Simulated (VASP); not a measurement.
# Shielding tensors and field gradients of SrCl2, part 2 of 4

Aim: NMR shielding tensors and field gradients of SrCl2. The cell is of the fluorite type, one of the forms listed for this formula, which need not be the common one. The start is a cell from a database of measured crystal structures.

VASP 6.6.1, plane waves and PAW; the level of theory is named at each step.

So far. Step 2 (Ground state): The cell has a gap of 5.41 eV on this mesh. Spin-orbit coupling is left out, which can shift or reorder these edges.

## 3. Shielding tensors

This step: chemical shifts by linear response (GIPAW), PBE; plane waves and PAW (Sr_sv, Cl) (VASP 6.6.1).

LCHIMAG computes the induced currents by linear response. It needs tightly converged orbitals and a cutoff well above the default; LEFG adds the field gradients at no cost.

Input file INCAR:

```
SYSTEM = SrCl2
PREC = Accurate
ENCUT = 370
EDIFF = 1E-09
NELM = 100
ISMEAR = 0
SIGMA = 0.01
LREAL = .FALSE.
ALGO = Normal
GGA = PE
NBANDS = 18
LWAVE = .FALSE.
LCHARG = .FALSE.
KPAR = 4
LCHIMAG = .TRUE.
LEFG = .TRUE.
DQ = 0.001
ICHIBARE = 1
LNMR_SYM_RED = .TRUE.
```

Input file POSCAR:

```
SrCl2
1.0
    0.0000000000      3.4883500000      3.4883500000
    3.4883500000      0.0000000000      3.4883500000
    3.4883500000      3.4883500000      0.0000000000
Sr Cl
1 2
Direct
    0.0000000000      0.0000000000      0.0000000000
    0.7500000000      0.7500000000      0.7500000000
    0.2500000000      0.2500000000      0.2500000000
```

Input file KPOINTS:

```
Automatic mesh
0
Gamma
6 6 6
0 0 0
```

PAW data sets: Sr_sv and Cl (PBE family, release 64).

The run is started by

```sh
$ mpirun -np 4 vasp_std
```

Output:

```text
[... set-up lines as in an earlier step ...]
 entering main loop
       N       E                     dE             d eps       ncg     rms          rms(c)
DAV:   1     0.121349912320E+03    0.12135E+03   -0.94228E+03   576   0.911E+02
DAV:   2    -0.545499058232E+01   -0.12680E+03   -0.12356E+03   762   0.204E+02
DAV:   3    -0.128702958561E+02   -0.74153E+01   -0.73985E+01   770   0.509E+01
DAV:   4    -0.130562836030E+02   -0.18599E+00   -0.18581E+00   966   0.720E+00
DAV:   5    -0.130586653951E+02   -0.23818E-02   -0.23813E-02   804   0.767E-01    0.130E+01
DAV:   6    -0.127623131966E+02    0.29635E+00   -0.65231E-01   702   0.451E+00    0.840E+00
DAV:   7    -0.127713859879E+02   -0.90728E-02   -0.38426E-01   798   0.368E+00    0.205E+00
DAV:   8    -0.127768157667E+02   -0.54298E-02   -0.58858E-02   704   0.131E+00    0.351E-01
DAV:   9    -0.127782006459E+02   -0.13849E-02   -0.23304E-03   808   0.287E-01    0.124E-01
DAV:  10    -0.127794016038E+02   -0.12010E-02   -0.88618E-04   638   0.171E-01    0.320E-02
DAV:  11    -0.127795223068E+02   -0.12070E-03   -0.97603E-05   760   0.543E-02    0.398E-02
DAV:  12    -0.127795378387E+02   -0.15532E-04   -0.16161E-05   670   0.207E-02    0.414E-03
DAV:  13    -0.127795401762E+02   -0.23375E-05   -0.31202E-06   760   0.942E-03    0.355E-03
DAV:  14    -0.127795400578E+02    0.11846E-06   -0.54192E-07   662   0.437E-03    0.207E-03
DAV:  15    -0.127795401060E+02   -0.48251E-07   -0.14849E-08   868   0.812E-04    0.746E-04
DAV:  16    -0.127795401419E+02   -0.35896E-07   -0.23031E-09   646   0.349E-04    0.998E-05
DAV:  17    -0.127795401565E+02   -0.14548E-07   -0.47804E-10   584   0.139E-04    0.936E-05
DAV:  18    -0.127795401543E+02    0.22221E-08   -0.68173E-11   410   0.480E-05    0.137E-05
DAV:  19    -0.127795401537E+02    0.54820E-09   -0.56421E-12   390   0.212E-05
ion   1
     0.0000000    -0.0000000    -0.0000000    -0.0000000     0.0000000    -0.0000000
     0.0000516    -0.0000000    -0.0000000    -0.0000000     0.0000000    -0.0000000
     0.0000711    -0.0000000    -0.0000000    -0.0000000     0.0000000    -0.0000000
     0.0000979    -0.0000000    -0.0000000    -0.0000000     0.0000000    -0.0000000
     0.0001348    -0.0000000    -0.0000000    -0.0000000     0.0000000    -0.0000000

     0.0000000    -0.0000000    -0.0000000    -0.0000000     0.0000000    -0.0000000
     0.0000516    -0.0000000    -0.0000000    -0.0000000     0.0000000    -0.0000000
     0.0000711    -0.0000000    -0.0000000    -0.0000000     0.0000000    -0.0000000
     0.0000979    -0.0000000    -0.0000000    -0.0000000     0.0000000    -0.0000000
     0.0001348    -0.0000000    -0.0000000    -0.0000000     0.0000000    -0.0000000

ion   2
     0.0000000     0.0000000     0.0000000     0.0000000    -0.0000000     0.0000000
     0.0000382     0.0000000     0.0000000     0.0000000    -0.0000000     0.0000000
     0.0000526     0.0000000     0.0000000     0.0000000    -0.0000000     0.0000000
     0.0000724     0.0000000     0.0000000     0.0000000    -0.0000000     0.0000000
     0.0000997     0.0000000     0.0000000     0.0000000    -0.0000000     0.0000000

     0.0000000     0.0000000     0.0000000     0.0000000    -0.0000000     0.0000000
     0.0000382     0.0000000     0.0000000     0.0000000    -0.0000000     0.0000000
     0.0000526     0.0000000     0.0000000     0.0000000    -0.0000000     0.0000000
     0.0000724     0.0000000     0.0000000     0.0000000    -0.0000000     0.0000000
     0.0000997     0.0000000     0.0000000     0.0000000    -0.0000000     0.0000000

ion   3
     0.0000000    -0.0000000     0.0000000    -0.0000000    -0.0000000    -0.0000000
     0.0000382    -0.0000000     0.0000000    -0.0000000    -0.0000000    -0.0000000
     0.0000526    -0.0000000     0.0000000    -0.0000000    -0.0000000    -0.0000000
     0.0000724    -0.0000000     0.0000000    -0.0000000    -0.0000000    -0.0000000
     0.0000997    -0.0000000     0.0000000    -0.0000000    -0.0000000    -0.0000000

     0.0000000    -0.0000000     0.0000000    -0.0000000    -0.0000000    -0.0000000
     0.0000382    -0.0000000     0.0000000    -0.0000000    -0.0000000    -0.0000000
     0.0000526    -0.0000000     0.0000000    -0.0000000    -0.0000000    -0.0000000
     0.0000724    -0.0000000     0.0000000    -0.0000000    -0.0000000    -0.0000000
     0.0000997    -0.0000000     0.0000000    -0.0000000    -0.0000000    -0.0000000

   1 F= -.12779540E+02 E0= -.12779540E+02  d E =-.299245E-31
DAV:   1    -0.218242764729E+03   -0.21824E+03    0.00000E+00     0   0.000E+00
DAV:   2    -0.218242764729E+03    0.00000E+00    0.00000E+00     0   0.000E+00
BDIR= 1  IDIR= 2  IQ= -1
DAV:   1    -0.436480194312E+03   -0.43648E+03   -0.20450E-02   690   0.816E-01
DAV:   2    -0.436480351582E+03   -0.15727E-03   -0.15727E-03   730   0.236E-01
DAV:   3    -0.436480356734E+03   -0.51526E-05   -0.51526E-05   944   0.301E-02
DAV:   4    -0.436480356760E+03   -0.25163E-07   -0.25190E-07   772   0.248E-03
DAV:   5    -0.436480356760E+03   -0.65063E-09   -0.49543E-09   848   0.219E-04
       N       E                     dE             d eps       ncg     rms
RMM:   1    -0.823400731673E+02   -0.82340E+02   -0.14765E+02   976   0.522E+01
RMM:   2    -0.848688146527E+02   -0.25287E+01   -0.71394E+00  1162   0.943E+00
RMM:   3    -0.850094083502E+02   -0.14059E+00   -0.35485E-01  1152   0.173E+00
RMM:   4    -0.850169190670E+02   -0.75107E-02   -0.18384E-02  1160   0.368E-01
RMM:   5    -0.850173077073E+02   -0.38864E-03   -0.11994E-03  1205   0.914E-02
RMM:   6    -0.850173360180E+02   -0.28311E-04   -0.88027E-05  1191   0.218E-02
RMM:   7    -0.850173381343E+02   -0.21163E-05   -0.57338E-06  1199   0.559E-03
RMM:   8    -0.850173382796E+02   -0.14527E-06   -0.46713E-07  1081   0.137E-03
RMM:   9    -0.850173382892E+02   -0.96266E-08   -0.25154E-08   848   0.352E-04
RMM:  10    -0.850173382899E+02   -0.65853E-09   -0.22584E-09   712   0.108E-04
BDIR= 1  IDIR= 2  IQ=  0
DAV:   1    -0.436485534014E+03   -0.43649E+03   -0.38890E-12   400   0.111E-05
DAV:   2    -0.436485534014E+03   -0.11312E-10   -0.80117E-12   364   0.606E-06
       N       E                     dE             d eps       ncg     rms
RMM:   1    -0.823394685688E+02   -0.82339E+02   -0.14765E+02   976   0.522E+01
RMM:   2    -0.848702438767E+02   -0.25308E+01   -0.71512E+00  1162   0.943E+00
RMM:   3    -0.850109495706E+02   -0.14071E+00   -0.35582E-01  1145   0.173E+00
RMM:   4    -0.850184792187E+02   -0.75296E-02   -0.18428E-02  1148   0.368E-01
RMM:   5    -0.850188676510E+02   -0.38843E-03   -0.11982E-03  1184   0.913E-02
RMM:   6    -0.850188958640E+02   -0.28213E-04   -0.87837E-05  1165   0.215E-02
[...]
RLQ:   7    -0.205551391380E+00   -0.22419E-08   -0.61891E-09   774   0.187E-04
RLQ:   8    -0.205551391555E+00   -0.17514E-09   -0.48386E-10   587   0.722E-05
BDIR= 3  IDIR= 1  IQ= -1
DAV:   1    -0.436490453758E+03   -0.43649E+03   -0.21588E-02   666   0.818E-01
DAV:   2    -0.436490623835E+03   -0.17008E-03   -0.17008E-03   738   0.245E-01
DAV:   3    -0.436490630070E+03   -0.62349E-05   -0.62349E-05   914   0.338E-02
DAV:   4    -0.436490630103E+03   -0.32850E-07   -0.32851E-07   784   0.289E-03
DAV:   5    -0.436490630103E+03   -0.71697E-09   -0.67288E-09   870   0.263E-04
       N       E                     dE             d eps       ncg     rms
RMM:   1    -0.799912721233E+02   -0.79991E+02   -0.13187E+02  1001   0.513E+01
RMM:   2    -0.825124641443E+02   -0.25212E+01   -0.79757E+00  1179   0.953E+00
RMM:   3    -0.826650880760E+02   -0.15262E+00   -0.43475E-01  1168   0.197E+00
RMM:   4    -0.826744316449E+02   -0.93436E-02   -0.23887E-02  1168   0.426E-01
RMM:   5    -0.826749343771E+02   -0.50273E-03   -0.15654E-03  1224   0.109E-01
RMM:   6    -0.826749731438E+02   -0.38767E-04   -0.11060E-04  1194   0.256E-02
RMM:   7    -0.826749754713E+02   -0.23275E-05   -0.66284E-06  1216   0.640E-03
RMM:   8    -0.826749756450E+02   -0.17372E-06   -0.53574E-07  1096   0.161E-03
RMM:   9    -0.826749756562E+02   -0.11206E-07   -0.31278E-08   895   0.387E-04
RMM:  10    -0.826749756570E+02   -0.79181E-09   -0.21872E-09   727   0.114E-04
BDIR= 3  IDIR= 1  IQ=  0
DAV:   1    -0.436485534014E+03   -0.43649E+03   -0.41426E-12   400   0.111E-05
DAV:   2    -0.436485534014E+03    0.91063E-10   -0.50467E-12   364   0.606E-06
       N       E                     dE             d eps       ncg     rms
RMM:   1    -0.799912205791E+02   -0.79991E+02   -0.13190E+02  1001   0.513E+01
RMM:   2    -0.825145799116E+02   -0.25234E+01   -0.79890E+00  1179   0.953E+00
RMM:   3    -0.826673114553E+02   -0.15273E+00   -0.43531E-01  1158   0.197E+00
RMM:   4    -0.826766629400E+02   -0.93515E-02   -0.23918E-02  1156   0.426E-01
RMM:   5    -0.826771659744E+02   -0.50303E-03   -0.15681E-03  1200   0.108E-01
RMM:   6    -0.826772047539E+02   -0.38779E-04   -0.11066E-04  1172   0.255E-02
RMM:   7    -0.826772070644E+02   -0.23105E-05   -0.65517E-06  1181   0.633E-03
RMM:   8    -0.826772072365E+02   -0.17212E-06   -0.52632E-07  1046   0.159E-03
RMM:   9    -0.826772072476E+02   -0.11105E-07   -0.30859E-08   859   0.385E-04
RMM:  10    -0.826772072484E+02   -0.78967E-09   -0.21788E-09   710   0.115E-04
BDIR= 3  IDIR= 1  IQ=  1
DAV:   1    -0.436480332012E+03   -0.43648E+03   -0.21643E-02   690   0.818E-01
DAV:   2    -0.436480498819E+03   -0.16681E-03   -0.16681E-03   714   0.242E-01
DAV:   3    -0.436480505221E+03   -0.64016E-05   -0.64016E-05   930   0.346E-02
DAV:   4    -0.436480505253E+03   -0.32464E-07   -0.32525E-07   762   0.284E-03
DAV:   5    -0.436480505254E+03   -0.79928E-09   -0.66614E-09   878   0.261E-04
       N       E                     dE             d eps       ncg     rms
RMM:   1    -0.799902874930E+02   -0.79990E+02   -0.13192E+02  1001   0.513E+01
RMM:   2    -0.825156649840E+02   -0.25254E+01   -0.80014E+00  1179   0.954E+00
RMM:   3    -0.826685060792E+02   -0.15284E+00   -0.43582E-01  1169   0.197E+00
RMM:   4    -0.826778653763E+02   -0.93593E-02   -0.23948E-02  1169   0.426E-01
RMM:   5    -0.826783693055E+02   -0.50393E-03   -0.15751E-03  1225   0.109E-01
RMM:   6    -0.826784078527E+02   -0.38547E-04   -0.10971E-04  1194   0.255E-02
RMM:   7    -0.826784101652E+02   -0.23126E-05   -0.66432E-06  1216   0.638E-03
RMM:   8    -0.826784103401E+02   -0.17485E-06   -0.53858E-07  1095   0.161E-03
RMM:   9    -0.826784103514E+02   -0.11277E-07   -0.31778E-08   891   0.390E-04
RMM:  10    -0.826784103522E+02   -0.81241E-09   -0.23354E-09   731   0.117E-04
BDIR= 3  IDIR= 2  IQ= -1
DAV:   1    -0.436480194312E+03   -0.43648E+03   -0.20450E-02   690   0.816E-01
DAV:   2    -0.436480351582E+03   -0.15727E-03   -0.15727E-03   730   0.236E-01
DAV:   3    -0.436480356735E+03   -0.51526E-05   -0.51526E-05   944   0.301E-02
DAV:   4    -0.436480356760E+03   -0.25089E-07   -0.25189E-07   772   0.248E-03
DAV:   5    -0.436480356760E+03   -0.58532E-09   -0.49506E-09   848   0.219E-04
       N       E                     dE             d eps       ncg     rms
RMM:   1    -0.822719185671E+02   -0.82272E+02   -0.14555E+02   993   0.519E+01
RMM:   2    -0.849860695970E+02   -0.27142E+01   -0.85012E+00  1167   0.977E+00
RMM:   3    -0.851465460252E+02   -0.16048E+00   -0.45871E-01  1155   0.198E+00
RMM:   4    -0.851563442602E+02   -0.97982E-02   -0.25694E-02  1162   0.434E-01
RMM:   5    -0.851568819844E+02   -0.53772E-03   -0.16874E-03  1212   0.110E-01
RMM:   6    -0.851569236828E+02   -0.41698E-04   -0.12031E-04  1187   0.263E-02
RMM:   7    -0.851569262069E+02   -0.25241E-05   -0.71443E-06  1195   0.654E-03
RMM:   8    -0.851569263967E+02   -0.18979E-06   -0.61789E-07  1076   0.167E-03
RMM:   9    -0.851569264085E+02   -0.11821E-07   -0.32057E-08   864   0.391E-04
RMM:  10    -0.851569264093E+02   -0.77804E-09   -0.24417E-09   728   0.118E-04
BDIR= 3  IDIR= 2  IQ=  0
DAV:   1    -0.436485534014E+03   -0.43649E+03   -0.35205E-12   400   0.111E-05
DAV:   2    -0.436485534014E+03    0.32628E-10   -0.49198E-12   364   0.606E-06
       N       E                     dE             d eps       ncg     rms
RMM:   1    -0.822736622538E+02   -0.82274E+02   -0.14552E+02   993   0.519E+01
RMM:   2    -0.849850169498E+02   -0.27114E+01   -0.84831E+00  1167   0.977E+00
RMM:   3    -0.851453068286E+02   -0.16029E+00   -0.45772E-01  1146   0.198E+00
RMM:   4    -0.851550861392E+02   -0.97793E-02   -0.25624E-02  1148   0.433E-01
RMM:   5    -0.851556227340E+02   -0.53659E-03   -0.16813E-03  1186   0.110E-01
RMM:   6    -0.851556646715E+02   -0.41938E-04   -0.12107E-04  1165   0.263E-02
RMM:   7    -0.851556672095E+02   -0.25380E-05   -0.71849E-06  1166   0.653E-03
RMM:   8    -0.851556673913E+02   -0.18178E-06   -0.58650E-07  1030   0.163E-03
RMM:   9    -0.851556674027E+02   -0.11423E-07   -0.31150E-08   830   0.388E-04
RMM:  10    -0.851556674035E+02   -0.76878E-09   -0.23112E-09   702   0.116E-04
BDIR= 3  IDIR= 2  IQ=  1
DAV:   1    -0.436490421384E+03   -0.43649E+03   -0.20411E-02   674   0.816E-01
DAV:   2    -0.436490580101E+03   -0.15872E-03   -0.15872E-03   746   0.239E-01
DAV:   3    -0.436490585172E+03   -0.50708E-05   -0.50706E-05   936   0.298E-02
DAV:   4    -0.436490585197E+03   -0.25154E-07   -0.25304E-07   778   0.251E-03
DAV:   5    -0.436490585198E+03   -0.56838E-09   -0.50645E-09   856   0.223E-04
       N       E                     dE             d eps       ncg     rms
RMM:   1    -0.822742560194E+02   -0.82274E+02   -0.14550E+02   992   0.519E+01
RMM:   2    -0.849829484982E+02   -0.27087E+01   -0.84657E+00  1167   0.977E+00
RMM:   3    -0.851430606483E+02   -0.16011E+00   -0.45678E-01  1155   0.198E+00
RMM:   4    -0.851528230170E+02   -0.97624E-02   -0.25561E-02  1162   0.433E-01
RMM:   5    -0.851533591305E+02   -0.53611E-03   -0.16801E-03  1210   0.110E-01
RMM:   6    -0.851534010930E+02   -0.41963E-04   -0.12103E-04  1186   0.265E-02
RMM:   7    -0.851534036485E+02   -0.25555E-05   -0.72725E-06  1195   0.658E-03
RMM:   8    -0.851534038316E+02   -0.18304E-06   -0.59179E-07  1075   0.164E-03
RMM:   9    -0.851534038428E+02   -0.11269E-07   -0.30897E-08   869   0.385E-04
RMM:  10    -0.851534038436E+02   -0.74851E-09   -0.22900E-09   723   0.116E-04
       N       E                     dE             d eps       ncg     rms
RLQ:   1    -0.199472921925E+00   -0.19947E+00   -0.19557E-01   929   0.218E+00
RLQ:   2    -0.201479063544E+00   -0.20061E-02   -0.41256E-03  1019   0.284E-01
RLQ:   3    -0.201550147161E+00   -0.71084E-04   -0.17521E-04  1030   0.470E-02
RLQ:   4    -0.201554478602E+00   -0.43314E-05   -0.10719E-05  1027   0.918E-03
RLQ:   5    -0.201554751850E+00   -0.27325E-06   -0.69845E-07   981   0.215E-03
RLQ:   6    -0.201554767328E+00   -0.15478E-07   -0.38491E-08   865   0.482E-04
RLQ:   7    -0.201554768489E+00   -0.11611E-08   -0.28354E-09   687   0.132E-04
RLQ:   8    -0.201554768550E+00   -0.60494E-10   -0.11320E-10   514   0.558E-05
```

The job ended after 1.7 min (4 MPI ranks of AMD EPYC 9R14 (Zen 4), shared host; peak memory 0.91 GiB).

OUTCAR, selected parts (step 3):

```text
The static configuration has the point symmetry O_h .

 Found     16 irreducible k-points:

   k-points           NKPTS =     16   k-points in BZ     NKDIM =     16   number of bands    NBANDS=     18

   ENCUT  =  370.0 eV  27.19 Ry    5.21 a.u.   7.74  7.74  7.74*2*pi/ulx,y,z

   NELECT =      24.0000    total number of electrons

  Total        0.5829877      0.5829877      0.5829877      0.0000000      0.0000000      0.0000000
  in kB       11.0022066     11.0022066     11.0022066      0.0000000      0.0000000      0.0000000
  external PRESSURE =      11.0022066 kB  Pullay stress =       0.0000000 kB

  energy-cutoff  :      370.00
  volume of cell :       84.90
      direct lattice vectors                 reciprocal lattice vectors
     0.000000000  3.488350000  3.488350000    -0.143334241  0.143334241  0.143334241
     3.488350000  0.000000000  3.488350000     0.143334241 -0.143334241  0.143334241
     3.488350000  3.488350000  0.000000000     0.143334241  0.143334241 -0.143334241

 POSITION                                       TOTAL-FORCE (eV/Angst)
 -----------------------------------------------------------------------------------
      0.00000      0.00000      0.00000        -0.000000     -0.000000      0.000000
      5.23252      5.23252      5.23252        -0.000000     -0.000000     -0.000000
      1.74418      1.74418      1.74418         0.000000      0.000000      0.000000
 -----------------------------------------------------------------------------------
    total drift:                                0.000000     -0.000000      0.000000

 Electric field gradients after diagonalization (V/A^2)
 (convention: |V_zz| > |V_xx| > |V_yy|)
----------------------------------------------------------------------
 ion       V_xx      V_yy      V_zz     asymmetry (V_yy - V_xx)/ V_zz
----------------------------------------------------------------------
   1       0.000     0.000    -0.000       0.000
   2       0.000     0.000    -0.001       0.000
   3       0.000     0.000    -0.001       0.000
----------------------------------------------------------------------

  ORBITAL MAGNETIC SUSCEPTIBILITY, excluding core contribution
 -------------------------------------------------------------
  Approximate magnetic susceptibility, pGv (10^-6 cm^3/mole)
     1        -59.353478          0.000000          0.000000
     2          0.000000        -59.353478         -0.000000
     3          0.000000          0.000000        -59.353478
 -------------------------------------------------------------
  Approximate magnetic susceptibility, vGv (10^-6 cm^3/mole)
     1        -51.627666          0.000000         -0.000000
     2          0.000000        -51.627666          0.000000
     3          0.000000          0.000000        -51.627666

  CSA tensor (J. Mason, Solid State Nucl. Magn. Reson. 2, 285 (1993))
  for chemical shielding  (including the isotropic core contribution)

  BDIR labels direction of applied magnetic field (i.e. B0)
  For BDIR==1, B0 along x-axis, etc.
  Induced field listed along cartesian directions for each BDIR
 ------------------------------------------------------------------------------------------
                 EXCLUDING G=0 CONTRIBUTION              INCLUDING G=0 CONTRIBUTION
 ------------------------------------------------------------------------------------------
  ion  BDIR            X           Y           Z                X           Y           Z
          (   iso_shield        span        skew ) (   iso_shield        span        skew )
 ------------------------------------------------------------------------------------------
    1     1    2934.7001     -0.0000     -0.0000        2945.5927     -0.0000     -0.0000
          2      -0.0000   2934.7001     -0.0000          -0.0000   2945.5927     -0.0000
          3      -0.0000      0.0000   2934.7001          -0.0000      0.0000   2945.5927
          (    2934.7001      0.0000      0.0000 ) (    2945.5927      0.0000      0.0000 )

    2     1     741.9896     -0.0000      0.0000         752.8823     -0.0000      0.0000
          2       0.0000    741.9896      0.0000           0.0000    752.8823      0.0000
          3       0.0000     -0.0000    741.9896           0.0000     -0.0000    752.8823
          (     741.9896      0.0000      0.0000 ) (     752.8823      0.0000      0.0000 )

    3     1     741.9896      0.0000     -0.0000         752.8823      0.0000     -0.0000
          2       0.0000    741.9896      0.0000          -0.0000    752.8823      0.0000
          3       0.0000      0.0000    741.9896           0.0000      0.0000    752.8823
          (     741.9896      0.0000      0.0000 ) (     752.8823      0.0000      0.0000 )
 ------------------------------------------------------------------------------------------

[... 4 parts as in an earlier step ...]

[... 2 further parts left out ...]
```

Numbers from this step:

* Fermi energy: 0.2335 eV
* pressure: 1.100 GPa
* gap on the k-mesh: 5.334 eV
* least direct gap on the k-mesh: 5.504 eV

Valence and core; the G = 0 term is that of a spherical sample. NMR shielding, by row:

```
atom  isotropic shielding (ppm)  span (ppm)  skew  isotropic shielding without the G = 0 term (ppm)
 Sr1                       2946           0     -                                              2935
 Cl2                      752.9           0     -                                               742
 Cl3                      752.9           0     -                                               742
```

Ordered as |Vzz| ≥ |Vxx| ≥ |Vyy|, the program's way. Electric field gradients, by row:

```
atom  Vxx (V/Å²)  Vyy (V/Å²)  Vzz (V/Å²)  asymmetry
 Sr1           0           0           0          -
 Cl2           0           0      -0.001          -
 Cl3           0           0      -0.001          -
```

(Continued in part 3 of 4.)

[Lines on the potential files, build, host, timing and source positions are cut from VASP's logs without a mark.]

[Logs are printed without paths, hosts, clocks, repeated set-up lines and the standing remarks that a program may print on its own settings, such as how far it seeks lower states.]

[Hosts, paths, dates, database ids (printed as entryN), source tags and the programs' standing remarks are cut or masked in the printed files.]
